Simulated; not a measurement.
Migration barriers of anion vacancies in rocksalt crystals

Calculated with an electronic-structure code (density functional theory, PAW, plane waves); no spin–orbit coupling unless a column names it. Nudged elastic band with a climbing image, PBEsol, fixed supercells of 63 atoms, the single k point (¼, ¼, ¼) without its symmetry partners, no charge corrections. The last column is HSE06 on the PBEsol first end and highest image.

| crystal | atom that jumps | cell charge | moment (μB) | jump of the moving atom (Å) | barrier forward (eV) | barrier back (eV) | HSE06 forward (eV) |
| --- | --- | --- | --- | --- | --- | --- | --- |
| BaS | S | +2 | 0 (no spin) | 4.33 | 1.44 | 1.44 | 1.58 |
| KF | F | +1 | 0 (no spin) | 3.60 | 0.66 | 0.66 | 0.72 |
| LiF | F | +1 | 0 (no spin) | 2.70 | 0.80 | 0.80 | 0.80 |
| LiH | H | +1 | 0 (no spin) | 2.69 | 0.57 | 0.57 | 0.59 |
| MgSe | Se | 0 | 0 (no spin) | 3.81 | 2.63 | 2.63 | 2.92 |
| NaCl | Cl | 0 | 1.0 | 3.95 | 1.32 | 1.32 | – |
| NaF | F | 0 | 1.0 | 3.30 | 1.58 | 1.58 | – |
| PbS | S | 0 | 0 (no spin) | 4.07 | ? | ? | – |
| PbS | S | +2 | 0 (no spin) | 4.14 | 0.87 | 0.87 | 0.90 |
| YN | N | +3 | 0 (no spin) | 3.34 | 2.52 | 2.52 | 2.73 |

Question: Estimate the barrier for the jump of S in PbS (anion vacancy, charge 0).

Answer: The run gave 1.61 eV forward and 1.61 eV back.

Question: With an assumed attempt frequency of 10¹³ per second, and taking the larger of each row's two barriers, how often does the easiest jump occur at 300 K and at 1000 K?

Answer: H in LiH (q = +1), 0.57 eV: 10¹³·exp(−0.57/0.02585) ≈ 3e+03 and 10¹³·exp(−0.57/0.08617) ≈ 1e+10 per second.

Each band follows one chosen jump, which needn't be the easiest path. The one k point singles out an axis, so ends can be distorted along it. These are migration barriers alone; diffusion also needs the defect to form.

The clearest comparison is PbS, where the sulfur barrier falls from 1.61 eV beside a neutral vacancy to 0.87 eV beside the doubly positive one. In the neutral state, two electrons occupy vacancy-related states, largely of Pb 6p character. Moving the anion splits the vacancy into two partial ones and probably raises the energy of these electrons, a cost absent when the states are empty.

Among the fully ionised vacancies, the barriers rise with the formal anion charge, from the fluorides and hydride through the sulfides to YN. This fits stronger electrostatic binding and a stiffer cation gateway at the saddle, though the trivalent class rests on one crystal. Jump length alone doesn't set the order: F travels farther in KF than in LiF, yet meets a lower barrier. The lower barrier in PbS than in BaS suggests that the strong dielectric screening and soft, polarisable lattice of PbS help, alongside its shorter jump. For LiH, the classical rate leaves out zero-point motion and tunnelling, which matter for so light an ion, especially at 300 K.

Cost: 10 timed runs behind this (PBEsol path search; inputs of 63 atoms) needed 7.6 to 48 s of wall time each (median 38 s), on one NVIDIA GB200 or GB300 GPU, with 8 threads of Arm Neoverse V2. Launch command of the longest: `dft run in.yaml --threads 8 --pin off --max-ram 118750MiB --runs-dir r --events-out ev --progress --plain --backend cuda --devices 0,`. The hosts were shared, and the program was a development build.
